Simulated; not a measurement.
**B: before and after**

These are results of DFT PBE, scalar-relativistic, plane waves, PAW, not measurements. Settings: cutoff 420 eV, Γ-centred meshes no coarser than 0.19 Å⁻¹ for metals and 0.3 Å⁻¹ for insulators (2π included), Gaussian smearing.

The start was the F type (C2/c, No. 15), relaxed within its symmetry, which ended in C2/m (No. 12). A cell of 8 atoms (4 times the primitive one) was then disturbed at random, relaxed without symmetry and relaxed once more on a fine mesh. For metals, differences of a few meV/atom aren't resolved.

Before:

```cif
data_structure
_symmetry_space_group_name_H-M 'C2/m'
_symmetry_Int_Tables_number 12
_cell_length_a 3.4713
_cell_length_b 2.9298
_cell_length_c 3.1257
_cell_angle_alpha 90.000
_cell_angle_beta 119.333
_cell_angle_gamma 90.000
_cell_volume 27.71
loop_
_atom_site_label
_atom_site_type_symbol
_atom_site_symmetry_multiplicity
_atom_site_Wyckoff_symbol
_atom_site_fract_x
_atom_site_fract_y
_atom_site_fract_z
_atom_site_occupancy
B1 B 4 i 0.61542 0.00000 0.30835 1
```

After:

```
B
1.0
     2.65293   -1.66383    0.00000
     2.65293    1.66383    0.00000
     0.00000    0.00000    2.98326
B
4
Direct
  0.51184 0.81481 0.75000
  0.81481 0.51184 0.25000
  0.18519 0.48816 0.75000
  0.48816 0.18519 0.25000
```

Q: Is this a distortion of the same structure or a reconstruction, and what lowers the energy?

A: A reconstruction, from C2/m (No. 12) to Cmcm (No. 63). Each B has on average 7 B contacts in place of 4, longer on average (1.77 → 1.84 Å).

Q: What does it gain?

A: 284 meV/atom, with the volume going from 6.93 to 6.58 Å³/atom.

This form isn't the element's structure at ambient conditions.

Wall-clock times, where recorded: PBE single point (8 atoms), 2.5 s; PBE cell relaxation (3 runs, 2 to 8 atoms), 37 s to 1.9 min each. They ran on one thread (processor not recorded). This isn't a like-for-like benchmark. The program was a development build.
